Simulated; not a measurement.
Theory: DFT PBE, scalar-relativistic, plane waves, PAW. Settings: cutoff 420 eV, Γ-centred meshes spaced at most about 0.3 Å⁻¹, and about 0.25 Å⁻¹ or finer for metals (2π included), Gaussian smearing. No spin polarisation.

These are static total energies at zero pressure.

Two forms of Si₂B₃ were relaxed alike.

1. Space group Cm (No. 8), monoclinic, a = 6.081 Å, b = 3.137 Å, c = 5.605 Å, β = 98.7°. Si on its first site has 4 B at 1.95–2.14 Å and 3 B at 2.38–2.43 Å; Si on its second site has 5 B at 2.01–2.17 Å; around B on its first site lie 2 B at 1.83 Å, 1 Si at 2.05 Å, 2 Si at 2.17 Å and 1 Si at 2.43 Å; B on its second site has 3 B at 1.81–1.83 Å, 2 Si at 2.07–2.11 Å and 2 Si at 2.38 Å; B on its third site has 1 B at 1.81 Å, 3 Si at 1.95–2.01 Å and 1 Si at 2.14 Å.

2. Space group P-3m1 (No. 164), trigonal, a = 3.071 Å, c = 5.786 Å. Si is surrounded by 1 B at 1.96 Å, 3 B at 2.08 Å and 3 B at 2.41 Å; B on a site of symmetry -3m has 6 Si at 2.08 Å; B on a site of symmetry 3m has 3 B at 1.80 Å, 1 Si at 1.96 Å and 3 Si at 2.41 Å.

Question: Which is lower in energy, and by how much?

Answer: Cell 2 is lower, by 70 meV/atom. Cell 1 has space group Cm (No. 8), 10.6 Å³/atom and no gap on its mesh; cell 2 has space group P-3m1 (No. 164), 9.5 Å³/atom and no gap. Counting B atoms around Si (those within 1.25 times the shortest such distance or 1.15 times the sum of covalent radii; a plus sign parts nearer from farther groups; a slash parts the counts of unlike sites), cell 1 has Si 5/4+3 and cell 2 has Si 4+3. Cell 1 holds B–B chains (shortest 1.81 Å); cell 2 holds B–B nets (shortest 1.80 Å). The denser one is the lower, and pressure would at first widen the difference. Even the lower one lies +0.31 eV/atom against the reference forms of the elements (uncorrected), so neither is stable at this level. Both come from invented guesses.

Cells relaxed within their symmetry can be saddle points.
